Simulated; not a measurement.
## Two states of MgCrF6

```xyz
8
Lattice="5.0546 0.0017 0.0038 -2.5258 4.3757 -0.0029 0.0023 -2.9188 4.3531" Properties=species:S:1:pos:R:3 pbc="T T T"
Cr   -2.3940    1.4461    4.2108
F    -0.9407    1.7819    3.2274
F     4.1898   -1.6280    3.1527
F     1.8819    0.0495    3.3154
F     3.4593   -0.3015    0.9890
F    -1.5752    3.2468    0.8082
F     0.4483    1.2916    1.0595
Mg    2.3923   -1.4088    2.1734
```

The numbers come from plane-wave PAW DFT: PBE, with U_eff = 4.3 eV on Cr d (all-electron-ortho-atomic projectors), 420 eV, 4×5×4 (shifted by 0.5, 0, 0 steps) k points, fermi-dirac occupations (width 0.1 eV). Nothing was relaxed.

State A: no moments (no spin polarisation). State B: Cr1 up (collinear spin).

Task: Compare the two self-consistent states.

Result: State B is lower by 227.4 meV an atom at zero smearing.

| state | free energy (meV/atom) | largest moment in a small sphere (μB) | net moment (μB/cell) | gap on mesh (eV) | pressure (GPa) | largest force (eV/Å) |
| --- | --- | --- | --- | --- | --- | --- |
| A | 227.0 | 0.00 | 0.00 | 0.91 | 7.0 | 5.79 |
| B | 0.0 | 1.56 | 2.00 | 1.19 | 7.6 | 6.18 |

Origin: a strained cell with displaced atoms, so it need not be a known compound. Caveats: an odd or shifted mesh can miss the band edges, so this level's true gap may be smaller; atoms or cell far from equilibrium.

Run times: of two timed runs behind this (inputs of 8 atoms), the shorter took 78 s of wall time and the longer 2.7 min, on one thread (processor not recorded). The program was a development build.
